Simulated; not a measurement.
Theory: DFT PBE, scalar-relativistic, plane waves, PAW. Cutoff 420 eV, Γ-centred meshes of about 0.25 Å⁻¹ or finer for metals and 0.3 Å⁻¹ for insulators (2π included), Gaussian smearing. No spin polarisation.

Relaxed structures of Lu3Si2N3, with energies over the first row. Coordination counts N atoms around Lu and Si (those within 1.25 times the shortest such distance or 1.15 times the sum of covalent radii, 1.27 where that leaves under three; the shortest distance is added where it exceeds 1.18 times the sum of covalent radii; a slash parts the counts of unlike sites).

```json
{"#": "1", "form": "P4/mmm", "sites": "Lu 1a, 2h; Si 2e; N 2g, 1c", "V (Å³/atom)": "14.9", "coordination": "Lu 5/6, Si 4 from 3.5 Å", "ΔE (meV/atom)": "0"}
{"#": "2", "form": "I4/mmm", "sites": "Lu 2a, 4e; Si 4d; N 4e, 2b", "V (Å³/atom)": "15.3", "coordination": "Lu 5/6, Si 4 from 3.6 Å", "ΔE (meV/atom)": "27"}
```

A further structure, relaxed alike:

```
Lu Si N
1.0
    -1.71657    1.71657    9.23427
     1.71657   -1.71657    9.23427
     1.71657    1.71657   -9.23427
Lu Si N
3 2 3
Direct
  0.00000 0.00000 0.00000
  0.37579 0.37579 0.00000
  0.62421 0.62421 0.00000
  0.22702 0.22702 0.00000
  0.77298 0.77298 0.00000
  0.12825 0.12825 0.00000
  0.87175 0.87175 0.00000
  0.50000 0.50000 0.00000
```

Task: Place it among the others.

Result: It is the lowest, 154 meV/atom below row 1, with space group I4/mmm (No. 139) and 13.6 Å³/atom. Counting N atoms around Lu and Si, this cell has Lu 5/6, Si 1 and row 1 has Lu 5/6, Si 4 from 3.5 Å. Row 1 holds Si–Si nets (shortest 2.37 Å); in this cell the shortest Si–Si distance is 2.57 Å, near bonding range too. Lu on a site of symmetry 4/mmm is surrounded by 6 N at 2.37–2.43 Å; around Lu on a site of symmetry 4mm lie 5 N at 2.29–2.43 Å, 1 Si at 2.75 Å and 4 Si at 3.08 Å; Si has 1 N at 1.82 Å, 4 Si at 2.57 Å, 1 Lu at 2.75 Å and 4 Lu at 3.08 Å; around N on a site of symmetry 4mm lie 1 Si at 1.82 Å and 5 Lu at 2.37–2.43 Å; 1 more site not described.

For metals, differences of a few meV/atom aren't resolved. With atoms moved at random, the further cell came back. Row 1 and row 2 had no clear such test and can be saddle points. Some types were kept out of the candidates beforehand, so the set may lack a known form.

Wall times, where recorded: PBE cell relaxation (3 runs, 8 atoms), 2.2 to 8.6 min each on one thread; PBE phonon run, 21 min on 3 threads. They ran on Intel Xeon 6975P-C (Granite Rapids). Launch command of the longest: `dft run input.yaml --threads 3 --pin off --max-ram 7680MiB --backend cpu --events-out ev --progress --plain --runs-dir out`. This isn't a like-for-like benchmark. The hosts were shared, so the times are rough. The program was a development build.
